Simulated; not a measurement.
Input

```yaml
crystal:
  lattice:
    - [3.1408734753, 0.0, 0.0]
    - [0.0, 3.1408734753, 0.0]
    - [0.0, 0.0, 3.1408734753]
  atoms:
    - { symbol: "Y", position: [0.0, 0.0, 0.0] }
hamiltonian:
  xc: lda
  pseudopotentials:
    kind: paw_fr
    paw:
      "Y": "pseudopotentials/Y.paw"
basis:
  ecutwfc: 420
  fft_grid_basis: typed
kpoints:
  mp_grid: { grid: [10, 10, 10], shift: [0, 0, 0] }
magnetization:
  noncollinear: true
  spin_orbit: true
scf:
  occupations: { method: fermi_dirac, width: 0.1 }
output:
  write_density: true
  write_potential: true
  elf: true
  volumetric_format: npy
```

Terminal output

```
Warning: the record states the generating functional pbe (its physics header spells it `PBE`), which answers neither for hamiltonian.xc's functional nor for the lda family's — results may be inconsistent (PPs are generated against a specific XC)
Engine: dft, x86_64-unknown-linux-gnu
Pseudopotentials: kind: paw_fr
Pseudopotential: Y, paw_fr, valence charge 11, recommended cutoff 420 eV (normal) 
Functional definition: SPW92
  exchange = slater_x
  correlation = pw_c
non-collinear run that drives no moment, with spin-orbit: no starting moment large enough to seed its density (crystal.atoms[].spin), no starting occupations that ask for one, no magnetisation constraint and no magnetic field, so the semilocal B_xc is pinned to zero
Crystal: 1 atoms, lattice volume = 30.985 Å³
Basis set: ecut = 420 eV, 619 PW (Γ)
Bands: 20, of which v1, the nominal top of the filled ones, is band 11 counted from 1 (10 counted from 0)
Symmetry: 48 space group operations + 48 with time reversal
Magnetic group: BNS 221.93 (UNI 1595), of the structure as read, at distance tolerance 3.1e-5 Å
k-points: 56 of 1000
Projection manifold: j_resolved (fully-relativistic pseudo-atomic orbitals)
Non-local potential: Y, projectors of the file, l = 0: 3, l = 1: 4, l = 2: 4, l = 3: 2
PAW form: soft (Blöchl's): semilocal exchange-correlation on the pseudo side does not see the compensation charge
PAW frozen core: Y, regenerated for the run's functional, and the local potential with it (the file was generated under x = pbe(κ = 0.804, μ = 0.2195149727645171), c = pbe(β = 0.06672455060314922))
PAW one-centre angular grid: Y, 590 points (default); XC on 64 Gauss nodes
Initial density: superposition of atomic densities (chi_scale 0.1, normalization cell)
Initial wavefunctions: pseudopotential atomic-orbital guess
Functional: x = slater, c = lda
SCF iter   1: F=—  HF=-3745.536433 eV  |F-HF|=—  |Δ(HF+E_count)|=         —  Δρ=8.56e-3  dr2=2.93e-2  dr2_m=0.00e0 (ungated)  ethr=3.10e-3  |M|=0.00e0 ∫|m|=0.00e0 μB  |m|>n=0.0e0 m-floor=0.0e0 τ_xc=0.0e0  β_m=0.30  ⟨swp⟩=8.4  Hψ=3323  notcnv=0  defer=8
SCF iter   2: F=—  HF=-3745.531479 eV  |F-HF|=—  |Δ(HF+E_count)|=   4.95e-3  Δρ=6.53e-3  dr2=1.88e-2  dr2_m=0.00e0 (ungated)  ethr=2.66e-4  |M|=0.00e0 ∫|m|=0.00e0 μB  |m|>n=0.0e0 m-floor=0.0e0 τ_xc=0.0e0  β_m=0.59  ⟨swp⟩=1.0  Hψ=784  notcnv=0  defer=16
SCF iter   3: F=—  HF=-3745.524963 eV  |F-HF|=—  |Δ(HF+E_count)|=   6.52e-3  Δρ=9.88e-4  dr2=3.66e-4  dr2_m=0.00e0 (ungated)  ethr=1.71e-4  |M|=0.00e0 ∫|m|=0.00e0 μB  |m|>n=0.0e0 m-floor=0.0e0 τ_xc=0.0e0  β_m=0.61  ⟨swp⟩=2.6  Hψ=1024  notcnv=0  defer=16
SCF iter   4: F=—  HF=-3745.524860 eV  |F-HF|=—  |Δ(HF+E_count)|=   1.03e-4  Δρ=3.13e-4  dr2=1.66e-5  dr2_m=0.00e0 (ungated)  ethr=3.33e-6  |M|=0.00e0 ∫|m|=0.00e0 μB  |m|>n=0.0e0 m-floor=0.0e0 τ_xc=0.0e0  β_m=0.76  ⟨swp⟩=2.6  Hψ=827  notcnv=0  defer=16
SCF iter   5: F=—  HF=-3745.524869 eV  |F-HF|=—  |Δ(HF+E_count)|=   8.83e-6  Δρ=3.67e-5  dr2=2.50e-7  dr2_m=0.00e0 (ungated)  ethr=1.50e-7  |M|=0.00e0 ∫|m|=0.00e0 μB  |m|>n=0.0e0 m-floor=0.0e0 τ_xc=0.0e0  β_m=0.86  ⟨swp⟩=2.0  Hψ=591  notcnv=0  defer=20
SCF iter   6: F=-3745.524869 eV  HF=-3745.524869 eV  |F-HF|=7.63e-9  |Δ(HF+E_count)|=   1.63e-7  Δρ=4.28e-6  dr2=1.06e-8  dr2_m=0.00e0 (ungated)  ethr=9.09e-10  |M|=0.00e0 ∫|m|=0.00e0 μB  |m|>n=0.0e0 m-floor=0.0e0 τ_xc=0.0e0  ⟨swp⟩=4.7  Hψ=1835  notcnv=0
SCF 1 converged in 6 iterations: F = -3745.524869 eV  dr2 = 1.06e-8
SCF converged after 6 iterations
Magnetization: |M| = 0.0000 μB,  M = (+0.0000, +0.0000, +0.0000) μB
Absolute magnetization: 0.0000 μB (∫|m|)
  site 0: m = (+0.0000, +0.0000, +0.0000) μB, |m| = 0.0000 μB  (R = 1.30 Å)
Free energy (F): -3745.524869 eV
Harris-Foulkes:  -3745.524869 eV  (|F-HF|=7.63e-9)
Internal energy: -3745.446209 eV  (E = F + TS)
E sigma→0 (E₀):  -3745.485539 eV
Entropy (-TS):   -0.078661 eV (-78.661 meV/atom)
Fermi energy:    9.750064 eV
--- Per-component energies (eV) ---
  E_band       = -117.176848
  E_kinetic    = 307.423776
  E_local      = -624.204941  (includes V_loc(G=0)·N_el)
  E_nonlocal   = 54.791602
  E_hartree    = 200.162663
  E_xc         = -171.744301
  E_vxc        = -198.611238  (∫ρ·V_xc dr)
  E_paw        = -2725.229474  (= ΣΔE_a)
  E_vpaw       = -56.903940  (= ΣTr[D̂ρ^β])
  E_aug_tail   = 0.000001  (compensation charges beyond the density's cutoff)
  E_ewald      = -786.976211
  E_core_change = 0.330677  (= ΣΔE_core)
  E_smearing   = -0.078661  (= −TS)
  E_closure    = -0.000000  (closes the sum)
  Σ components = -3745.524869   (vs F -3745.524869, Δ=0.00e0)
--- Band table (eV; the first three rows and the last of 56) ---
  k-point 0: bands = ["-32.8738", "-32.8738", "-13.4709", "-13.4709", "-11.9655", "-11.9655", "-11.9655", "-11.9655", "5.1707", "5.1707", "8.9566", "8.9566", "8.9566", "8.9566", "15.5682", "15.5682", "15.5682", "15.5682", "15.6647", "15.6647"]
  k-point 1: bands = ["-32.8637", "-32.8637", "-13.4982", "-13.4982", "-12.0334", "-12.0334", "-11.9563", "-11.9563", "5.3879", "5.3879", "9.0225", "9.0225", "9.1663", "9.1663", "15.1314", "15.1314", "15.1910", "15.1910", "15.6328", "15.6328"]
  k-point 2: bands = ["-32.8371", "-32.8371", "-13.5849", "-13.5849", "-12.1876", "-12.1876", "-11.9320", "-11.9320", "5.9688", "5.9688", "9.2034", "9.2034", "9.7081", "9.7081", "14.2532", "14.2532", "14.3111", "14.3111", "15.7047", "15.7047"]
  k-point 55: bands = ["-32.5630", "-32.5630", "-14.1250", "-14.1250", "-12.7172", "-12.7172", "-12.7172", "-12.7172", "8.9582", "8.9582", "8.9582", "8.9582", "8.9947", "8.9947", "15.5123", "15.5123", "17.6234", "17.6234", "17.6234", "17.6234"]
```

Time and hardware: the run behind this took 1.5 s of wall time on 2 threads of AMD EPYC 9R45 (Zen 5). The host was shared, so the time is rough. The program was a development build.
